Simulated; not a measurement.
## ¹²¹Sb NMR of the central transition in MgSb2O6

Cell: a structure deposited in the COD whose atoms were relaxed with PBE, the cell held.

Space group P4_2/mnm (No. 136); a = 4.6300, c = 9.2100 Å.

```csv
site,Wyckoff,site symmetry,x,y,z
Mg,2a,m.mm,0.0000,0.0000,0.0000
Sb,4e,2.mm,0.0000,0.0000,0.3326
O7,4f,m.2m,0.3069,0.3069,0.0000
O11,8j,..m,0.3026,0.3026,0.3302
```

One atom of each set is listed.

The numbers come from a DFT calculation (r2SCAN, plane waves and PAW, scalar-relativistic, 500 eV cutoff, Γ-centred 5×5×3 k-points, Fermi–Dirac smearing 0.02 eV).

¹²¹Sb has I = 5/2 and Q = -543.0 mb (Pyykkö 2018); at 11.7 T its Larmor frequency is ν₀ = 120.0 MHz (from the bare nuclear moment; shielding lowers the observed one by a per cent or two). Only the quadrupole interaction is simulated: positions count from each site's isotropic chemical shift, and shift anisotropy, dipolar and J coupling are left out.

Task: Simulate the second-order pattern (static powder, Gaussian broadening 30 kHz) of site Sb (6 O at 1.98–1.99 Å, 1 Sb at 3.08 Å; also 1 Mg at 3.06 Å).

Result: The calculation gives C_Q = 52.7 MHz and η = 0.69, so ν_Q = 7.90 MHz and the centre of gravity lies at -1340 ppm (-161 kHz).

(offset (kHz), height): (-859.3, 0), (-825.2, 0), (-791.1, 10), (-757.0, 31), (-722.9, 34), (-688.8, 35), (-654.7, 36), (-620.6, 37), (-586.5, 38), (-552.3, 39), (-518.2, 41), (-484.1, 42), (-450.0, 44), (-415.9, 46), (-381.8, 48), (-347.7, 51), (-313.6, 54), (-279.5, 58), (-245.4, 63), (-211.3, 69), (-177.2, 82), (-143.0, 100), (-108.9, 87), (-74.8, 78), (-40.7, 75), (-6.6, 75), (27.5, 77), (61.6, 73), (95.7, 86), (129.8, 99), (163.9, 56), (198.0, 40), (232.1, 37), (266.2, 34), (300.4, 32), (334.5, 31), (368.6, 28), (402.7, 9), (436.8, 0), (470.9, 0)

The largest force is 0.4 eV/Å, so the atoms aren't at the calculated equilibrium and relaxing them would move these values. Without spin–orbit coupling (the program notes it for Sb) the gradients can shift by some per cent, and by up to a factor of two, as the program warns. With these PAW files V_zz is typically within 2 to 3 % of all-electron values, but misses above 10 % occur on Sb.

Run time: the run behind this (18 atoms in its input) took 27 s on one thread of Intel Xeon 6975P-C (Granite Rapids). The command was `dft run input.yaml --threads 1 --pin off --max-ram 2560MiB --backend cpu --events-out ev --progress --plain --runs-dir out`. The host was shared, so the time is rough. The program was a development build.
